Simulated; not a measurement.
Kick test of a cell of Be2Re

The structure comes from a generated guess, relaxed at this level; another structure or a mixture of phases may lie lower.

All numbers below come from DFT PBE, scalar-relativistic, plane waves, PAW. Settings: cutoff 420 eV, Γ-centred mesh 10×10×10 on the computed 6-atom cell, Gaussian smearing of 0.10 eV; no spin polarisation.

The cell below (6 atoms, space group Fd-3m (No. 227)) is relaxed within its symmetry.

```
CELL_PARAMETERS angstrom
0.00000 3.09164 3.09164
3.09164 0.00000 3.09164
3.09164 3.09164 0.00000
ATOMIC_POSITIONS crystal
Be 0.62500 0.62500 0.62500
Be 0.62500 0.62500 0.12500
Be 0.62500 0.12500 0.62500
Be 0.12500 0.62500 0.62500
Re 0.00000 0.00000 0.00000
Re 0.25000 0.25000 0.25000
```

For the test a repeat of it with 12 atoms (edges 4.37, 4.37, 7.57 Å) was strained at random (σ = 1.5 % a component), the atoms were moved at random (σ = 0.05 Å), and all was relaxed again on a coarse 6×6×6 mesh (in the run’s order of axes) with 0.20 eV smearing, with no symmetry imposed.

Spin–orbit coupling, which can matter for Re, is left out.

Q: What happens?

A: It returns, within 1 meV/atom of the unmoved cell on that mesh and with the same symmetry when read at 0.1 Å (R-3m at 0.01 Å, so small strains and shifts remain). So it is stable against the distortions that fit this cell and that this random move excites. Modes that don't fit the cell aren't tested.

Wall time of the runs, where recorded: PBE single point (12 atoms), 8.5 s; PBE cell relaxation (2 runs, 6 to 12 atoms), 12 s to 5 min each. They ran on one thread of Arm Neoverse V2. Launch command: `dft run input.yaml --threads 1 --pin off --max-ram 2048MiB --backend cpu --events-out ev --progress --plain --runs-dir out`. Each time covers all that its run computed. The hosts were shared with other jobs. The program was a development build.
